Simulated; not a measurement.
Theory: DFT PBE, scalar-relativistic, plane waves, PAW. Settings: cutoff 420 eV, Γ-centred meshes spaced at most about 0.3 Å⁻¹, and about 0.25 Å⁻¹ or finer for metals (2π included), Gaussian smearing. No spin polarisation.

Temperature and zero-point effects are left out.

**Question.** Order these relaxed structures of ZrTi3C4 by energy, lowest first, with the energy over the lowest of them.
1. Space group Pm-3m (No. 221), cubic, a = 4.444 Å. Around Zr lie 6 C at 2.22 Å and 12 Ti at 3.14 Å; Ti has 6 C at 2.22 Å, 4 Zr at 3.14 Å and 8 Ti at 3.14 Å; around C on a site of symmetry 4/mmm lie 2 Zr at 2.22 Å and 4 Ti at 2.22 Å; around C on a site of symmetry m-3m lie 6 Ti at 2.22 Å.
2. Space group Pmmm (No. 47), orthorhombic, a = 3.138 Å, b = 4.447 Å, c = 6.275 Å. Around Zr lie 6 C at 2.22–2.28 Å, 10 Ti at 3.14–3.16 Å and 2 Zr at 3.14 Å; around Ti on a site of symmetry mm2 lie 6 C at 2.19–2.24 Å, 8 Ti at 3.06–3.21 Å and 4 Zr at 3.16 Å; around Ti on a site of symmetry mmm lie 6 C at 2.16–2.22 Å, 10 Ti at 3.12–3.14 Å and 2 Zr at 3.14 Å; C on a site of symmetry mm2 has 4 Ti at 2.16–2.22 Å and 2 Zr at 2.28 Å; 2 more sites not described.

**Answer.** 2 (0 meV/atom), 1 (16 meV/atom). Counting C atoms around Ti and Zr (those within 1.25 times the shortest such distance or 1.15 times the sum of covalent radii, 1.27 where that leaves under three): cell 2 has Zr 6, Ti 6; cell 1 has Zr 6, Ti 6. Both come from invented guesses. The lowest form computed isn't among them: it has Zr and Ti ordered on rock salt sites, space group Cmmm (No. 65), 10.9 Å³/atom and lies 5 meV/atom below the best shown.

The k mesh leaves some 4 meV/atom of noise in the energy of each metallic cell. Cells relaxed within their symmetry can be saddle points. Some structure types and database cells were kept out of the candidates from the start, so a known form may be missing.
